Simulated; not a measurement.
Sr3CaF8 on the sites of the fluorite structure (relaxed group Cmmm), relaxed with r2SCAN: it is orthorhombic, Cmmm (No. 65); conventional cell a = 8.057 Å, b = 11.422 Å, c = 4.036 Å, 15.48 Å³ an atom. Sr has 8 F at 2.48–2.51 Å; F has 2 Ca at 2.43 Å and 2 Sr at 2.51 Å; F has 4 Sr at 2.46–2.48 Å; Sr has 8 F at 2.46–2.51 Å; F has 1 Ca at 2.39 Å and 3 Sr at 2.49–2.51 Å; Ca has 8 F at 2.39–2.43 Å. The primitive cell holds 12 atoms in 185.71 Å³. These are computed values for a spin-unpolarised cell that may be hypothetical; none is a measurement.

Computed values: HSE06 (2×2×4) gives a least gap of 8.94 eV, direct. r2SCAN's ε∞ is 2.17. PBEsol's static dielectric constant, on its own cell and averaged over directions, is 7.9.

(1) What is the density?

(2) At what wavelength does absorption set in by HSE06, excitons left aside?

(3) What refractive index and reflectivity at normal incidence follow, below the gap and above the phonons?

(4) As a gate dielectric 5 nm thick, what equivalent oxide thickness and capacitance would it have, with 3.9 for amorphous SiO₂?

## Answers

(1) The cell holds 3 Sr, 8 F, 1 Ca: M = 3×87.620 + 8×18.998 + 1×40.078 = 454.92 u in V = 185.71 Å³. ρ = 1.66054 × M/V = 1.66054 × 454.92/185.71 = 4.068 g/cm³, for the static r2SCAN lattice.

(2) λ = 1239.84 eV nm/E: 139 nm for the least gap. That lies in the ultraviolet, so by this gap the crystal is transparent to visible light.

(3) n = √2.17 = 1.473; R = ((n − 1)/(n + 1))² = (0.473/2.473)² = 3.7 % a face.

(4) EOT = t × 3.9/κ = 5 × 3.9/7.9 = 2.47 nm; C/A = ε₀κ/t = 8.854 × 7.9/5 = 14.0 fF/µm². This takes the ideal crystal's mean κ, without interface layers.

The meshes of the hybrids are coarse, so their gaps aren't converged to the digits shown.

For a response run the program warns that the ground state's bands aren't all converged, so ε∞ carries an extra error.

Time and hardware: 7 timed runs behind this needed 15 to 65 s of wall time each (median 26 s), on one NVIDIA H100 GPU, with 2 threads of AMD EPYC 7R13 (Zen 3). For example: PBEsol relaxation (12 atoms), 15 s; PBE band structure (12 atoms), 18 s; PBE relaxation (12 atoms), 19 s; r2SCAN relaxation (12 atoms), 26 s; HSE06 single point (12 atoms), 32 s; PBEsol phonon run, 65 s. This isn't a like-for-like benchmark. The hosts were shared, and the program was a development build.
